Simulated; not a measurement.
The cell below belongs to a search over invented structures; it isn't taken from experiment.

Input and command of a plane-wave DFT calculation:

```yaml
crystal:
  lattice:
    - [4.3545759602, 0.0, 0.0]
    - [0.0, 4.3545759602, 0.0]
    - [0.0, 0.0, 6.716656098]
  atoms:
    - { symbol: Si, position: [0.0, 0.0, 0.0] }
    - { symbol: Si, position: [0.0, 0.5, 0.6877833345] }
    - { symbol: Si, position: [0.5, 0.0, 0.3122166655] }
    - { symbol: Si, position: [0.5, 0.5, 0.5] }
    - { symbol: O, position: [0.7516762124, 0.851255967, 0.1526721838] }
    - { symbol: O, position: [0.148744033, 0.7516762124, 0.8473278162] }
    - { symbol: O, position: [0.851255967, 0.2483237876, 0.8473278162] }
    - { symbol: O, position: [0.2483237876, 0.148744033, 0.1526721838] }
basis:
  ecutwfc: 420
kpoints:
  mp_grid: { grid: [6, 6, 4] }
hamiltonian:
  xc: pbe
scf:
  occupations: { method: gaussian, width: 0.02 }
output:
  forces: true
  stress: true
  eigenvalues: true
relax:
  adjacent_minimum: "off"
  f_tol: 0.01
  max_steps: 80
  cell: { stress_tol: 0.05 }
```

```bash
dft run input.yaml --threads 1 --pin off --max-ram 2560MiB --backend cpu --events-out ev --progress --plain --runs-dir out
```

Processor: Arm Neoverse V2, 1 thread, on a host shared with other jobs.

How long does it run, and how much memory does it take?

About 76 s, peak memory 0.37 GiB. It solves 28 bands at 33 k points (after reduction by symmetry) with about 2527 plane waves (on the last cell), in 36 SCF iterations over 7 ionic steps.
